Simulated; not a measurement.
Computed with DFT PBE, scalar-relativistic, plane waves, PAW. All cells share a 420 eV cutoff and Γ-centred k meshes spaced at most about 0.3 Å⁻¹ (about 0.25 or finer for metals, 2π included). No spin polarisation.

All energies are static (0 K, no zero-point motion).

Compare these two cells of SiSbTe3, each relaxed at this level.

A.

```xyz
5
Lattice="3.8726 -3.7484 0.0000 3.8726 3.7484 0.0000 -0.7145 0.0000 6.3771" Properties=species:S:1:pos:R:3 pbc="T T T"
Si    6.6338    0.0000    6.0767
Sb    4.5059    0.0000    2.1942
Te    5.6496   -1.9646    0.4510
Te    7.0803    0.0000    3.5722
Te    5.6496    1.9646    0.4510
```

B.

```xyz
5
Lattice="3.8137 2.2019 4.5223 -3.8137 2.2019 4.5223 0.0000 -4.4037 4.5223" Properties=species:S:1:pos:R:3 pbc="T T T"
Si    0.0000    0.0000    2.6974
Sb    0.0000    0.0000    7.2041
Te    1.8016   -1.0401    4.3359
Te    0.0000    2.0803    4.3359
Te   -1.8016   -1.0401    4.3359
```

Question: Which would you expect to be lower, and how large is the difference?

Answer: A is lower, by 118 meV/atom. A has space group Cm (No. 8), 37.0 Å³/atom and no gap on its mesh; B has space group R3m (No. 160), 45.6 Å³/atom and no gap. Counting all near atoms (for each partner element, those within 1.25 times its shortest distance or 1.15 times the sum of covalent radii, where it is the nearest in units of that sum or under 1.3; a plus sign parts groups by distance over the sum of covalent radii; a slash parts the counts of unlike sites), A has Si 5, Sb 3, Te 2/11 and B has Si 3, Sb 3+3, Te 2+1. Even the lower one lies +0.12 eV/atom against the reference forms of the elements (uncorrected), so neither is stable at this level. In A, Si is surrounded by 1 Te at 2.54 Å, 2 Te at 2.70 Å and 2 Te at 2.91 Å; Sb has 3 Te at 2.86–2.92 Å; around Te on a site of symmetry 1 lie 1 Si at 2.70 Å, 1 Sb at 2.86 Å and 1 Si at 2.91 Å; 1 more site not described. In B, around Si lie 3 Te at 2.65 Å; Sb has 3 Te at 2.85 Å and 3 Te at 3.54 Å; Te is surrounded by 1 Si at 2.65 Å, 1 Sb at 2.85 Å and 1 Sb at 3.54 Å. Origin: A, invented, then shaken at random and relaxed again; B, invented.

Weakly bound directions are ill-defined at this level, which has no dispersion term (R3m), and this can change margins and order among such cells. Spin–orbit coupling, which can matter for Sb and Te, is left out. In Cm, R3m an odd number of electrons in the primitive cell allows no gap without spin; a larger cell or a magnetic state could open one. Cells relaxed within their symmetry can be saddle points.
